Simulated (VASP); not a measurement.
# Au (an interface model) in VASP: single point with PBE

Aim: the single point of Au (an interface model) with PBE.

All numbers are computed with VASP 6.6.1; they aren't measurements. Logs are shortened: lines on timing, memory, paths and dates and some standing lists are left out, and cuts for length are marked.

### 1 Starting point

The cell holds a interface, 11 atoms: a = 2.940 Å, b = 2.940 Å, c = 26.408 Å, α = 90.00°, β = 90.00°, γ = 120.00°.

The cell was built by a generator and needn't be a form met in nature.

### 2 Single point, PBE

Contents of INCAR:

```
SYSTEM = Au
  PREC = Accurate
  ENCUT = 520
  EDIFF = 1E-6
  ISMEAR = 1
  SIGMA = 0.1
  LREAL = .False.
  LASPH = .True.
  NELM = 100
  ALGO = Fast
  ISIF = 2
  LWAVE = .False.
  LCHARG = .True.
  GGA = PE
  LELF = .True.
  LVHAR = .True.
  NBANDS = 72
```

Contents of KPOINTS:

```
regular mesh
0
Gamma
  18 18 3
  0 0 0
```

Contents of POSCAR:

```
Au
1.0
    2.9402455749     -0.0000000294      0.0000000000
   -1.4701227620      2.5463273760      0.0000000000
    0.0000000000      0.0000000000     26.4077060347
Au
11
Direct
    0.0000000000      0.0000000000      0.0003962614
    0.3333333333      0.6666666667      0.0915555425
    0.6666666667      0.3333333333      0.1822532238
    0.0000000000      0.0000000000      0.2729634228
    0.3333333333      0.6666666667      0.3637323127
    0.6666666667      0.3333333333      0.4545454370
    0.0000000000      0.0000000000      0.5453585613
    0.3333333333      0.6666666667      0.6361274512
    0.6666666667      0.3333333333      0.7268376502
    0.0000000000      0.0000000000      0.8175353315
    0.3333333333      0.6666666667      0.9086946126
```

Potentials or basis: VASP PAW PBE potentials, release 64 (Au).

On the command line:

```sh
> cat potpaw_PBE.64/Au/POTCAR > POTCAR
> mpirun -np 1 vasp_std > vasp.out
```

OUTCAR:

```text
SYSTEM = Au
   PREC = Accurate
   ENCUT = 520
   EDIFF = 1E-6
   ISMEAR = 1
   LREAL = .False.
   LASPH = .True.
   NELM = 100
   ISIF = 2
   GGA = PE

 ion  position               nearest neighbor table
   1  0.000  0.000  0.000-   2 2.95   2 2.95   2 2.95  11 2.96  11 2.96  11 2.96
   2  0.333  0.667  0.092-   3 2.94   3 2.94   3 2.94   1 2.95   1 2.95   1 2.95
   3  0.667  0.333  0.182-   2 2.94   2 2.94   2 2.94   4 2.94   4 2.94   4 2.94
   4  0.000  0.000  0.273-   3 2.94   3 2.94   3 2.94   5 2.94   5 2.94   5 2.94
   5  0.333  0.667  0.364-   4 2.94   4 2.94   4 2.94   6 2.94   6 2.94   6 2.94
   6  0.667  0.333  0.455-   5 2.94   7 2.94   5 2.94   7 2.94   7 2.94   5 2.94
   7  0.000  0.000  0.545-   8 2.94   8 2.94   8 2.94   6 2.94   6 2.94   6 2.94
   8  0.333  0.667  0.636-   9 2.94   9 2.94   9 2.94   7 2.94   7 2.94   7 2.94
   9  0.667  0.333  0.727-  10 2.94  10 2.94  10 2.94   8 2.94   8 2.94   8 2.94
  10  0.000  0.000  0.818-   9 2.94   9 2.94   9 2.94  11 2.95  11 2.95  11 2.95
  11  0.333  0.667  0.909-  10 2.95  10 2.95  10 2.95   1 2.96   1 2.96   1 2.96

  LATTYP: Found a hexagonal cell.
 ALAT       =     2.9402455749
 C/A-ratio  =     8.9814627255

  Lattice vectors:

 A1 = (   2.9402455749,  -0.0000000294,   0.0000000000)
 A2 = (  -1.4701227620,   2.5463273760,   0.0000000000)
 A3 = (   0.0000000000,   0.0000000000,  26.4077060347)

Analysis of symmetry for initial positions (statically):
=====================================================================
 Subroutine PRICEL returns:
 Original cell was already a primitive cell.

 Routine SETGRP: Setting up the symmetry group for a
 hexagonal supercell.

 Subroutine GETGRP returns: Found 12 space group operations
 (whereof  6 operations were pure point group operations)
 out of a pool of 24 trial point group operations.

The static configuration has the point symmetry C_3v.
 The point group associated with its full space group is D_3d.

Analysis of symmetry for dynamics (positions and initial velocities):
=====================================================================
 Subroutine PRICEL returns:
 Original cell was already a primitive cell.

 Routine SETGRP: Setting up the symmetry group for a
 hexagonal supercell.

 Subroutine GETGRP returns: Found 12 space group operations
 (whereof  6 operations were pure point group operations)
 out of a pool of 24 trial point group operations.

The dynamic configuration has the point symmetry C_3v.
 The point group associated with its full space group is D_3d.

 Subroutine INISYM returns: Found 12 space group operations
 (whereof  6 operations are pure point group operations),
 and found     1 'primitive' translations

----------------------------------------------------------------------------------------

                                     Primitive cell

  volume of cell :     197.7099

  direct lattice vectors                    reciprocal lattice vectors
     2.940245575 -0.000000029  0.000000000     0.340107648  0.196361237  0.000000000
    -1.470122762  2.546327376  0.000000000     0.000000004  0.392722481  0.000000000
     0.000000000  0.000000000 26.407706035     0.000000000  0.000000000  0.037867734

  length of vectors
     2.940245575  2.940245575 26.407706035     0.392722481  0.392722481  0.037867734

  position of ions in fractional coordinates (direct lattice)
     0.000000000  0.000000000  0.000396261
     0.333333333  0.666666667  0.091555542
     0.666666667  0.333333333  0.182253224
     0.000000000  0.000000000  0.272963423
     0.333333333  0.666666667  0.363732313
     0.666666667  0.333333333  0.454545437
     0.000000000  0.000000000  0.545358561
     0.333333333  0.666666667  0.636127451
     0.666666667  0.333333333  0.726837650
     0.000000000  0.000000000  0.817535331
     0.333333333  0.666666667  0.908694613

  ion indices of the primitive-cell ions
   primitive index   ion index
                 1           1
                 2           2
                 3           3
                 4           4
                 5           5
                 6           6
                 7           7
                 8           8
                 9           9
                10          10
                11          11

----------------------------------------------------------------------------------------

 KPOINTS: regular mesh

Automatic generation of k-mesh.
 Grid dimensions read from file:
 generate k-points for:   18   18    3

 Generating k-lattice:

  Cartesian coordinates                     Fractional coordinates (reciprocal lattice)
     0.018894869  0.010908958  0.000000000     0.055555556 -0.000000000  0.000000000
     0.000000000  0.021817916  0.000000000    -0.000000000  0.055555556  0.000000000
     0.000000000  0.000000000  0.012622578     0.000000000  0.000000000  0.333333333

  Length of vectors
     0.021817916  0.021817916  0.012622578

  Shift w.r.t. Gamma in fractional coordinates (k-lattice)
     0.000000000  0.000000000  0.000000000

 Subroutine IBZKPT returns following result:
 ===========================================

 Found    101 irreducible k-points:

 Following reciprocal coordinates:
            Coordinates               Weight
  0.000000  0.000000  0.000000      1.000000
  0.055556  0.000000  0.000000      6.000000
  0.111111  0.000000  0.000000      6.000000
  0.166667  0.000000  0.000000      6.000000
  0.222222  0.000000  0.000000      6.000000
  0.277778  0.000000  0.000000      6.000000
[... 16 lines left out ...]
  0.333333  0.111111  0.000000     12.000000
  0.388889  0.111111  0.000000     12.000000
 [... further k-points ...]
   k-points           NKPTS =    101   k-points in BZ     NKDIM =    101   number of bands    NBANDS=     72
   number of dos      NEDOS =    301   number of ions     NIONS =     11
   total plane-waves  NPLWV = 112896
   dimension x,y,z NGX =    24 NGY =   24 NGZ =  196
   dimension x,y,z NGXF=    48 NGYF=   48 NGZF=  392
   ions per type =              11
   NGX,Y,Z   is equivalent  to a cutoff of  13.57, 13.57, 12.34 a.u.
   NGXF,Y,Z  is equivalent  to a cutoff of  27.14, 27.14, 24.68 a.u.
 SYSTEM =  Au
   PREC   = accura    normal or accurate (medium, high low for compatibility)
   ISTART =      0    job   : 0-new  1-cont  2-samecut
   ICHARG =      2    charge: 1-file 2-atom 10-const
   ISPIN  =      1    spin polarized calculation?
   LNONCOLLINEAR =      F non collinear calculations
   LSORBIT =      F    spin-orbit coupling
   LASPH  =      T    aspherical Exc in radial PAW
   ENCUT  =  520.0 eV  38.22 Ry    6.18 a.u.   5.47  5.47 49.10*2*pi/ulx,y,z
   NELM   =    100;   NELMIN=  2; NELMDL= -5     # of ELM steps
   EDIFF  = 0.1E-05   stopping-criterion for ELM
   LREAL  =      F    real-space projection
   EDIFFG = 0.1E-04   stopping-criterion for IOM
   NSW    =      0    number of steps for IOM
   IBRION =     -1    ionic relax: 0-MD 1-quasi-New 2-CG
   NFREE  =      0    steps in history (QN), initial steepest desc. (CG)
   ISIF   =      2    stress and relaxation
   ISYM   =      2    0-nonsym 1-usesym 2-fastsym
   POTIM  = 0.5000    time-step for ionic-motion
   TEBEG  =    0.0;   TEEND  =   0.0 temperature during run
   PSTRESS=    0.0 pullay stress
   NELECT =     121.0000    total number of electrons
   NUPDOWN=      -1.0000    fix difference up-down
   EMIN   =  10.00;   EMAX   =-10.00  energy-range for DOS
   EFERMI =   0.00;   METHOD = LEGACY
   ISMEAR =     1;   SIGMA  =   0.10  broadening in eV -4-tet -1-fermi 0-gaus
   EFERMI_NEDOS =   21; number of points for ismear=-14 and -15
   IALGO  =     68    algorithm
   IMIX   =      4    mixing-type and parameters
     AMIX     =   0.40;   BMIX     =  1.00
     AMIX_MAG =   1.60;   BMIX_MAG =  1.00
  volume/ion in A,a.u.               =      17.97       121.29
  Fermi-wavevector in a.u.,A,eV,Ry     =   1.389933  2.626592 26.285272  1.931913
  Thomas-Fermi vector in A             =   2.513916
   LORBIT       =      0    0 simple, 1 ext, 2 COOP (PROOUT), +10 PAW based schemes
   GGA     = PE    functional components
   LHFCALC =     F    Hartree Fock is set to
   AEXX    =    0.0000 exact exchange contribution
   IVDW    =     0    specifies the selected vdW correction
   LEPSILON=     F    determine dielectric tensor
   LRPA    =     F    only Hartree local field effects (RPA)
 non-spin polarized calculation
 RMM-DIIS sequential band-by-band and
 Methfessel and Paxton  Order N= 1 SIGMA  =   0.10
  energy-cutoff  :      520.00
  volume of cell :      197.71
 maximum number of plane-waves:      5438
 NGX is ok and might be reduce to    24
   NGX = 11   NGY = 11   NGZ = 99

 number of electron     120.9999986 magnetization

 Free energy of the ion-electron system (eV)
  ---------------------------------------------------
  ext. energy  EPLUGINS =         0.00000000
  ---------------------------------------------------
  free energy    TOTEN  =       -35.41504185 eV

  energy without entropy =      -35.41510918  energy(sigma->0) =      -35.41506429

 E-fermi :   8.5764     XC(G=0): -12.3996

 val. band max:        8.5748939219   @ k =  -0.2222   0.5000   0.3333
 cond. band min:       8.5910085085   @ k =  -0.1667   0.5000   0.3333
 fundamental gap:      0.0161145865
 Fermi energy:         8.5764006648

 k-point     1 :       0.0000    0.0000    0.0000
  band No.  band energies     occupation
      1      -0.6974      2.00000
      2      -0.4359      2.00000
      3      -0.4055      2.00000
      4       0.3263      2.00000
      5       0.3336      2.00000
      6       1.2396      2.00000
[... 64 lines left out ...]
     71      18.5515      0.00000
     72      18.5574      0.00000

 k-point     2 :       0.0556    0.0000    0.0000
  band No.  band energies     occupation
      1      -0.6059      2.00000
      2      -0.3460      2.00000
      3      -0.3157      2.00000
      4       0.4129      2.00000
      5       0.4202      2.00000
      6       1.3257      2.00000
[... 1642 lines left out ...]
 k-point    24 :       0.3889    0.1111    0.0000
  band No.  band energies     occupation
      1       2.0059      2.00000
      2       2.1070      2.00000
      3       2.2130      2.00000
      4       2.2772      2.00000
      5       2.3028      2.00000
      6       2.4615      2.00000
[... 64 lines left out ...]
     71      13.4557      0.00000
     72      13.5851      0.00000

 [... further k-points ...]
[... 5 lines left out ...]
  --------------------------------------------------------------------------------------
  -------------------------------------------------------------------------------------
  Total       -0.2074138     -0.2074138     -0.4305078      0.0000000      0.0000000      0.0000000
  in kB       -1.6808144     -1.6808144     -3.4886959      0.0000000      0.0000000      0.0000000
  external PRESSURE =      -2.2834416 kB  Pullay stress =       0.0000000 kB

 VOLUME and BASIS-vectors are now :
 -----------------------------------------------------------------------------
  energy-cutoff  :      520.00
  volume of cell :      197.71
      direct lattice vectors                 reciprocal lattice vectors
     2.940245575 -0.000000029  0.000000000     0.340107648  0.196361237  0.000000000
    -1.470122762  2.546327376  0.000000000     0.000000004  0.392722481  0.000000000
     0.000000000  0.000000000 26.407706035     0.000000000  0.000000000  0.037867734

 POSITION                                       TOTAL-FORCE (eV/Angst)
 -----------------------------------------------------------------------------------
      0.00000      0.00000      0.01046        -0.000000      0.000000      0.000475
      0.00000      1.69755      2.41777         0.000000      0.000000     -0.001155
      1.47012      0.84878      4.81289         0.000000     -0.000000     -0.000203
      0.00000      0.00000      7.20834         0.000000      0.000000     -0.000209
      0.00000      1.69755      9.60534        -0.000000      0.000000     -0.000054
      1.47012      0.84878     12.00350         0.000000      0.000000      0.000000
      0.00000      0.00000     14.40167         0.000000     -0.000000      0.000054
      0.00000      1.69755     16.79867        -0.000000     -0.000000      0.000209
      1.47012      0.84878     19.19412        -0.000000      0.000000      0.000203
      0.00000      0.00000     21.58923        -0.000000     -0.000000      0.001155
      0.00000      1.69755     23.99654         0.000000     -0.000000     -0.000475
 -----------------------------------------------------------------------------------
    total drift:                                0.000000     -0.000000      0.000023

  FREE ENERGIE OF THE ION-ELECTRON SYSTEM (eV)
  ---------------------------------------------------
  free  energy   TOTEN  =       -35.4150418507 eV

  energy  without entropy=      -35.4151091773  energy(sigma->0) =      -35.41506429
```

It took 13 min on 1 thread of Intel Xeon 6975P-C (Granite Rapids), shared host; peak memory 0.99 GiB.

Results:

| Item | Value |
| --- | --- |
| Free energy | -35.4150 eV |
| Pressure | -0.2 GPa |
| Band gap on the k mesh | none (metal or under the smearing width) |

Stress tensor (GPa, compression positive):
```
-0.17  0.00  0.00
 0.00 -0.17  0.00
 0.00  0.00 -0.35
```
